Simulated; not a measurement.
## A trial form of W2CN4

Level of theory: DFT PBE, scalar-relativistic, plane waves, PAW. Cutoff 420 eV, Gaussian smearing, Γ-centred meshes. Cell and atoms relax first on a coarse mesh, the cell is then made exact in the group found at 0.06 to 0.08 Å, and last on a converged mesh; the steps can't lower the symmetry of their start. No spin polarisation.

The guess for W2CN4 was proposed by analogy with related compounds (Fd-3m, No. 227). Its size is a guess.

```cif
data_structure
_symmetry_space_group_name_H-M 'Fd-3m:1'
_symmetry_Int_Tables_number 227
_cell_length_a 8.4802
_cell_length_b 8.4802
_cell_length_c 8.4802
_cell_angle_alpha 90.000
_cell_angle_beta 90.000
_cell_angle_gamma 90.000
_cell_volume 609.84
loop_
_atom_site_label
_atom_site_type_symbol
_atom_site_symmetry_multiplicity
_atom_site_Wyckoff_symbol
_atom_site_fract_x
_atom_site_fract_y
_atom_site_fract_z
_atom_site_occupancy
W1 W 16 d 0.37500 0.62500 0.37500 1
C1 C 8 a 0.50000 0.00000 0.50000 1
N1 N 32 e 0.60400 0.10400 0.39600 1
```

The zero of energy is the elements' standard structures at the same level (N₂ as a molecule); no fitted shifts are applied.

Problem. Describe the relaxed structure.

Solution. The symmetry stays Fd-3m (No. 227). The volume per atom shrinks by 17.9 %, from 10.9 to 8.9 Å³. The shortest distance goes from 1.53 Å (C–N) to 1.50 Å (C–N). Conventional cell: a = 7.942 Å. W has 6 N at 2.12 Å and 6 W at 2.81 Å; around C lie 4 N at 1.50 Å; N has 1 C at 1.50 Å and 3 W at 2.12 Å.

```yaml
crystal:
  lattice:
    - [0.00000, 3.97080, 3.97080]
    - [3.97080, 0.00000, 3.97080]
    - [3.97080, 3.97080, 0.00000]
  atoms:
    - { symbol: W, position: [0.12500, 0.62500, 0.12500] }
    - { symbol: W, position: [0.12500, 0.12500, 0.62500] }
    - { symbol: W, position: [0.62500, 0.12500, 0.12500] }
    - { symbol: W, position: [0.12500, 0.12500, 0.12500] }
    - { symbol: C, position: [0.50000, 0.50000, 0.50000] }
    - { symbol: C, position: [0.75000, 0.75000, 0.75000] }
    - { symbol: N, position: [0.39075, 0.39075, 0.82776] }
    - { symbol: N, position: [0.39075, 0.82776, 0.39075] }
    - { symbol: N, position: [0.82776, 0.39075, 0.39075] }
    - { symbol: N, position: [0.39075, 0.39075, 0.39075] }
    - { symbol: N, position: [0.85925, 0.42224, 0.85925] }
    - { symbol: N, position: [0.85925, 0.85925, 0.42224] }
    - { symbol: N, position: [0.85925, 0.85925, 0.85925] }
    - { symbol: N, position: [0.42224, 0.85925, 0.85925] }
```

Problem. How does it come out in energy, and is it a metal?

Solution. The energy over the elements is +0.04 eV/atom. The gap on the 8×8×8 mesh of the 14-atom cell is 0 eV (a metal).

The separate elements lie lower, so it is unstable against them.

The last run used Gaussian smearing of 0.10 eV. The k mesh leaves some 4 meV/atom of noise in the energy of each metallic cell. These runs have no spin–orbit coupling, which can matter for W. The reference form of C is held partly by dispersion forces, which this level lacks. A structure relaxed within its symmetry needn't be a true minimum.

Wall time of the runs with 14 atoms in the input, where recorded: PBE single point, 11 s; PBE cell relaxation (2 runs), 30 to 75 s each. They ran on one thread of AMD EPYC 7R43 (Zen 3). Launch command: `dft run input.yaml --threads 1 --pin off --max-ram 2560MiB --backend cpu --events-out ev --progress --plain --runs-dir out`. The times give a sense of scale, and aren't a controlled comparison. The hosts were shared with other jobs. The program was a development build.
